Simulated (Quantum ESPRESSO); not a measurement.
# TiAs (F-43m) in Quantum ESPRESSO: notebook, part 5 of 5

Quantum ESPRESSO 7.5. Earlier steps stand in the parts before.

### 6 Phonons, rev-vdW-DF2

Contents of pw.in:

```
&CONTROL
  calculation = 'scf'
  prefix = 'pwscf'
  outdir = './tmp'
  pseudo_dir = './pseudo'
  tprnfor = .true.
  tstress = .true.
  disk_io = 'low'
/
&SYSTEM
  ibrav = 0
  A = 4.07515537
  nat = 2
  ntyp = 2
  ecutwfc = 45
  ecutrho = 360
  nbnd = 15
  input_dft = 'vdw-df2-b86r'
  occupations = 'smearing'
  smearing = 'mv'
  degauss = 0.01469973
/
&ELECTRONS
  conv_thr = 4d-10
  electron_maxstep = 120
  mixing_beta = 0.5
/
ATOMIC_SPECIES
Ti    47.8670 ti_pbe_v1.4.uspp.F.UPF
As    74.9216 as_pbe_v1.uspp.F.UPF
CELL_PARAMETERS alat
   0.0000000000    0.7071067820    0.7071067820
   0.7071067820    0.0000000000    0.7071067820
   0.7071067820    0.7071067820    0.0000000000
ATOMIC_POSITIONS alat
Ti     0.0000000000    0.0000000000    0.0000000000
As     1.0606601731    1.0606601731    1.0606601731
K_POINTS automatic
8 8 8 0 0 0
```

Contents of relax.in:

```
&CONTROL
  calculation = 'vc-relax'
  prefix = 'pwscf'
  outdir = './tmp'
  pseudo_dir = './pseudo'
  tprnfor = .true.
  tstress = .true.
  disk_io = 'low'
  nstep = 40
  forc_conv_thr = 0.0001
  etot_conv_thr = 1d-06
/
&SYSTEM
  ibrav = 0
  A = 4.07515537
  nat = 2
  ntyp = 2
  ecutwfc = 45
  ecutrho = 360
  nbnd = 15
  input_dft = 'vdw-df2-b86r'
  occupations = 'smearing'
  smearing = 'mv'
  degauss = 0.01469973
/
&ELECTRONS
  conv_thr = 4d-10
  electron_maxstep = 120
  mixing_beta = 0.5
/
&IONS
  ion_dynamics = 'bfgs'
/
&CELL
  cell_dynamics = 'bfgs'
  press = 0
  press_conv_thr = 0.2
/
ATOMIC_SPECIES
Ti    47.8670 ti_pbe_v1.4.uspp.F.UPF
As    74.9216 as_pbe_v1.uspp.F.UPF
CELL_PARAMETERS alat
   0.0000000000    0.7071067820    0.7071067820
   0.7071067820    0.0000000000    0.7071067820
   0.7071067820    0.7071067820    0.0000000000
ATOMIC_POSITIONS alat
Ti     0.0000000000    0.0000000000    0.0000000000
As     1.0606601731    1.0606601731    1.0606601731
K_POINTS automatic
8 8 8 0 0 0
```

Contents of scf2.in:

```
&CONTROL
  calculation = 'scf'
  prefix = 'pwscf'
  outdir = './tmp'
  pseudo_dir = './pseudo'
  tprnfor = .true.
  tstress = .true.
  disk_io = 'low'
/
&SYSTEM
  ibrav = 0
  A = 4.05765716
  nat = 2
  ntyp = 2
  ecutwfc = 45
  ecutrho = 360
  nbnd = 15
  input_dft = 'vdw-df2-b86r'
  occupations = 'smearing'
  smearing = 'mv'
  degauss = 0.01469973
/
&ELECTRONS
  conv_thr = 1d-13
  electron_maxstep = 120
  mixing_beta = 0.5
  startingpot = 'file'
  startingwfc = 'file'
/
ATOMIC_SPECIES
Ti    47.8670 ti_pbe_v1.4.uspp.F.UPF
As    74.9216 as_pbe_v1.uspp.F.UPF
CELL_PARAMETERS alat
   0.0000000000    0.7071067820    0.7071067820
   0.7071067820    0.0000000000    0.7071067820
   0.7071067820    0.7071067820    0.0000000000
ATOMIC_POSITIONS alat
Ti     0.0000000000    0.0000000000    0.0000000000
As     1.0606601730    1.0606601730    1.0606601730
K_POINTS automatic
8 8 8 0 0 0
```

Contents of ph.in:

```
phonons of TiAs
&INPUTPH
  prefix = 'pwscf'
  outdir = './tmp'
  tr2_ph = 1d-18
  fildyn = 'dyn'
  niter_ph = 90
  alpha_mix(1) = 0.4
/
0.0000000000 0.0000000000 0.0000000000
```

Contents of dynmat.in:

```
&INPUT
  fildyn = 'dyn'
  asr = 'crystal'
  filout = 'dynmat.disp'
  fileig = 'dynmat.eig'
/
```

Potentials or basis: GBRV 1.5 PBE.

Command:

```console
OMP_NUM_THREADS=1 pw.x -in pw.in > pw.out
OMP_NUM_THREADS=1 pw.x -in relax.in > relax.out
OMP_NUM_THREADS=1 pw.x -in scf2.in > scf2.out
OMP_NUM_THREADS=1 ph.x -in ph.in > ph.out
OMP_NUM_THREADS=1 dynmat.x -in dynmat.in > dynmat.out
```

pw.out:

```text
This program is part of the open-source Quantum ESPRESSO suite
     for quantum simulation of materials; please cite
         "P. Giannozzi et al., J. Phys.:Condens. Matter 21 395502 (2009);
         "P. Giannozzi et al., J. Phys.:Condens. Matter 29 465901 (2017);
         "P. Giannozzi et al., J. Chem. Phys. 152 154105 (2020);
     in publications or presentations arising from this work. More details at

     IMPORTANT: XC functional enforced from input :
     Exchange-correlation= VDW-DF2-B86R
                           (   1   4  26   0   2   0   0)
     Any further DFT definition will be discarded
     Please, verify this is what you really want

     Message from routine setup:
     using ibrav=0 with symmetry is DISCOURAGED, use correct ibrav instead

     G-vector sticks info
     --------------------
     sticks:   dense  smooth     PW     G-vecs:    dense   smooth      PW
     Sum        1483     745    223                37309    13323    2229

     Using Slab Decomposition

     bravais-lattice index     =            0
[... 249 lines left out ...]
     7.7100   7.7100  10.1590  11.8310  11.8310  11.8310  14.7247
[... 138 lines left out ...]
   -50.2076 -26.5149 -26.5060 -26.5014  -2.9752   3.9382   4.2981   5.3698
     6.7314   7.6252   8.1925   8.6341   9.4403  14.2001  16.3702

     the Fermi energy is     7.3131 ev

!    total energy              =    -159.49555186 Ry
     estimated scf accuracy    <          2.5E-10 Ry
     smearing contrib. (-TS)   =      -0.00044737 Ry
     internal energy E=F+TS    =    -159.49510449 Ry

     The total energy is F=E-TS. E is the sum of the following terms:
     one-electron contribution =     -67.42773717 Ry
     hartree contribution      =      37.44855019 Ry
     xc contribution           =     -49.53304125 Ry
     ewald contribution        =     -79.98287626 Ry

     convergence has been achieved in  11 iterations

     negative rho (up, down):  4.965E-04 0.000E+00

     Forces acting on atoms (cartesian axes, Ry/au):

     atom    1 type  1   force =     0.00000000   -0.00000000   -0.00000000
     atom    2 type  2   force =    -0.00000000    0.00000000    0.00000000

     Total force =     0.000000     Total SCF correction =     0.000000

     Computing stress (Cartesian axis) and pressure

     negative rho (up, down):  4.965E-04 0.000E+00
          total   stress  (Ry/bohr**3)                   (kbar)     P=       -9.69
  -0.00006588   0.00000000   0.00000000           -9.69        0.00        0.00
   0.00000000  -0.00006588  -0.00000000            0.00       -9.69       -0.00
   0.00000000  -0.00000000  -0.00006588            0.00       -0.00       -9.69

=------------------------------------------------------------------------------=
   JOB DONE.
=------------------------------------------------------------------------------=
```

Run time: 12 min. Hardware: 1 thread of Intel Xeon Platinum 8488C (Sapphire Rapids), shared host; peak memory 0.28 GiB.

What came out:

| Item | Value |
| --- | --- |
| Free energy | -2170.0493 eV |
| Relaxed volume | 23.62 Å³/atom |
| Relaxed cell | a = 4.058 Å, b = 4.058 Å, c = 4.058 Å, α = 60.00°, β = 60.00°, γ = 60.00° |
| Space group after relaxing (to 0.05 Å) | F-43m (No. 216) |
| Pressure after relaxing | 0.0 GPa |
| Band gap on the k mesh | none (metal or under the smearing width) |
| Highest phonon frequency at Γ | 284 cm⁻¹ |

Step by step:
| step | energy change (eV) | largest force (eV/Å) | pressure (GPa) | volume (Å³) |
| --- | --- | --- | --- | --- |
| 1 | 0.0000 | 0.0000 | -0.97 | 47.85 |
| 2 | -0.0012 | 0.0000 | -0.60 | 47.62 |
| 3 | -0.0019 | 0.0000 | -0.04 | 47.27 |
| 4 | -0.0019 | 0.0000 | 0.00 | 47.24 |

Final structure:
```yaml
crystal:
  lattice:
    - [0.00000, 2.86920, 2.86920]
    - [2.86920, 0.00000, 2.86920]
    - [2.86920, 2.86920, 0.00000]
  atoms:
    - { symbol: Ti, position: [0.00000, 0.00000, 0.00000] }
    - { symbol: As, position: [0.75000, 0.75000, 0.75000] }
```

Phonon frequencies in cm⁻¹ (negative: imaginary):
```tsv
q point	frequencies
(0.000, 0.000, 0.000)	30 30 30 284 284 284
```

Optical modes at Γ, degenerate ones joined:
| cm⁻¹ | components | symmetry | active in |
| --- | --- | --- | --- |
| 285 | 3 | T2 | IR and Raman |

Caveat: the potentials were made for another functional, which shifts forces and pressure; before the sum rule the acoustic modes lie tens of cm⁻¹ from zero, a sign that the density grid also shifts the optical modes.

### 7 Overview

```csv
level,rVV10 parameter b,gap on the mesh (eV),pressure (GPa)
PBE,-,none,0.0
PBE+D2,-,none,0.0
PBE+D3(BJ),-,none,0.0
rPW86PBE+rVV10,6.3,none,0.0
rev-vdW-DF2,-,none,0.0
```

Alike in all rows: task phonons; potentials or basis GBRV 1.5 PBE; no spin polarisation; cell relaxed; k mesh 8 × 8 × 8; cutoff (eV) 612; smearing cold 0.2 eV.

Caveats: pairwise dispersion overbinds metals, which lowers pressure and volume (some runs); the potentials were made for another functional, which shifts forces and pressure (some runs); before the sum rule the acoustic modes lie tens of cm⁻¹ from zero, a sign that the density grid also shifts the optical modes (some runs).

Absolute energies hang on the potentials; compare differences alone.
